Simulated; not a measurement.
# V, beta-Sn type: geometry optimisation

Theory: DFT, r2SCAN, plane waves (500 eV) with PAW, scalar-relativistic. (PAW data from PBE, frozen cores regenerated.)

k-point mesh 14×14×9, Fermi-Dirac smearing 0.1 eV, no spin polarisation. Cell and atoms relax.

Starting structure:

```xyz
2
Lattice="-2.3690 2.3690 1.2935 2.3690 -2.3690 1.2935 2.3690 2.3690 -1.2935" Properties=species:S:1:pos:R:3 pbc="T T T"
V     0.0000    0.0000    0.0000
V     0.0000    2.3690    0.6467
```

Q: What cell does the relaxation end in?

A: Fddd with a = 2.420 Å, b = 4.985 Å, c = 8.915 Å; 13.44 Å³ per atom against 14.52 at the start (-7.4 %).

The cell has left the beta-Sn structure type; it ends in Fddd.

Q: How much energy does the relaxation gain?

A: 377.7 meV per atom.

Path of the relaxation (the plane waves are chosen anew near the end, which can shift the energy a little):

| step | E − E(final) (meV/atom) | V (Å³/atom) | P (GPa) | max force (eV/Å) |
| --- | --- | --- | --- | --- |
| 0 | 377.74 | 14.518 | -7.91 | 0.002 |
| 1 | 358.19 | 13.817 | -0.65 | 0.001 |
| 2 | 357.39 | 13.751 | 0.04 | 0.000 |
| 3 | 356.86 | 13.734 | 0.15 | 0.000 |
| 4 | 345.16 | 13.604 | 1.04 | 0.001 |
| 5 | 285.87 | 13.497 | 1.40 | 0.003 |
| 6 | 191.53 | 13.411 | 1.38 | 0.007 |
| 7 | 119.82 | 13.341 | 1.63 | 0.001 |
| 8 | 72.80 | 13.366 | 0.88 | 0.000 |
| 9 | 41.64 | 13.285 | 1.89 | 0.078 |
| 10 | 19.83 | 13.456 | -0.95 | 0.055 |
| 11 | 14.79 | 13.354 | -0.03 | 0.006 |
| 12 | 14.77 | 13.357 | -0.05 | 0.000 |
| 13 | 14.77 | 13.353 | 0.00 | 0.000 |
| 14 | 3.17 | 13.353 | 1.23 | 0.000 |
| 15 | 0.43 | 13.411 | 0.43 | 0.000 |
| 16 | 0.04 | 13.443 | -0.01 | 0.001 |
| 17 | 0.04 | 13.443 | 0.00 | 0.001 |
| 18 | 0.00 | 13.443 | 0.00 | 0.001 |

The k-point mesh keeps fewer symmetry operations than the starting structure has, so the cell can leave it.

The r2SCAN relaxation behind this (2 atoms in its input) took 13 min (wall time) on one thread of Intel Xeon Platinum 8259CL (Skylake/Cascade Lake). Command: `dft run input.yaml --threads 1 --pin off --max-ram 3584MiB --backend cpu --events-out ev --progress --plain --runs-dir out`. The host was shared, and the program was a development build.
